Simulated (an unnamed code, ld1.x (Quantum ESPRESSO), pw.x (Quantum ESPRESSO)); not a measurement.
Equation-of-state test of one TM potential (phosphorus)

| Item | Value |
| --- | --- |
| Element | phosphorus |
| Generator | ld1.x (Quantum ESPRESSO) 7.5 |
| Type | norm-conserving Troullier–Martins (Kleinman–Bylander form) |
| Functional | PBEsol |
| Relativity | scalar-relativistic |
| Frozen core | [Ne] |
| Valence charge | 5 |
| Reference configuration | 3s2 3p2 (charge +1) |
| Partial waves | 3p (bound): rc 1.45 bohr; 3s (bound): rc 1.25 bohr |
| Local potential | the s channel |
| Core correction | a·sin(br)/r model core inside 0.70 bohr |

Crystal test: sc P in pw.x 7.5, no spin, 13³ k-points, Fermi–Dirac smearing 0.01 Ry, cutoffs 120/480 Ry. The reference is all-electron LAPW (unnamed code) with the same functional, mesh and smearing; V0 and B0 come from Birch–Murnaghan fits to the pressures at five volumes. Errors are pseudo minus all-electron; Δ is the rms difference of the E(V) curves that follow from these fits, minima aligned, over ±6 % about the mean V0. Mesh and smearing are coarse, so the numbers serve the comparison and aren't converged zero-temperature values; the lattice is a test structure that the element need not adopt.

```tsv
V (Å³/atom)	P all-electron (GPa)	P pseudo (GPa)
13.496	7.35	24.58
13.851	3.64	19.18
14.206	0.21	14.46
14.561	-2.83	10.37
14.916	-5.44	6.95
```

All-electron: a0 = 2.423 Å (V0 = 14.23 Å³/atom), B0 = 126.4 GPa.

Pseudopotential: mean pressure error (GPa): +14.52. The pressure does not cross zero within the volumes sampled, so no fit is given. This is a poor potential for the solid. The free energy does not fall steadily as the cutoff rises, most likely since the density grid, which shrinks with it, is too coarse for the model core; the lower cutoffs are not converged.

Question: At the middle volume, how do free energy and pressure move when the wave cutoff is lowered (ecutrho kept at four times it)?

Answer:

```json
{"cutoff (Ry)": "54", "shift of F (meV/atom)": "+47.4", "shift of P (GPa)": "+2.62"}
{"cutoff (Ry)": "72", "shift of F (meV/atom)": "+47.8", "shift of P (GPa)": "-1.32"}
{"cutoff (Ry)": "96", "shift of F (meV/atom)": "+13.8", "shift of P (GPa)": "+0.11"}
```

The run at the middle volume (84 k-points, 6 iterations) took about 8.4 s on one core of a shared host (Neoverse-V1, 32 threads, 247 GiB, load 15).
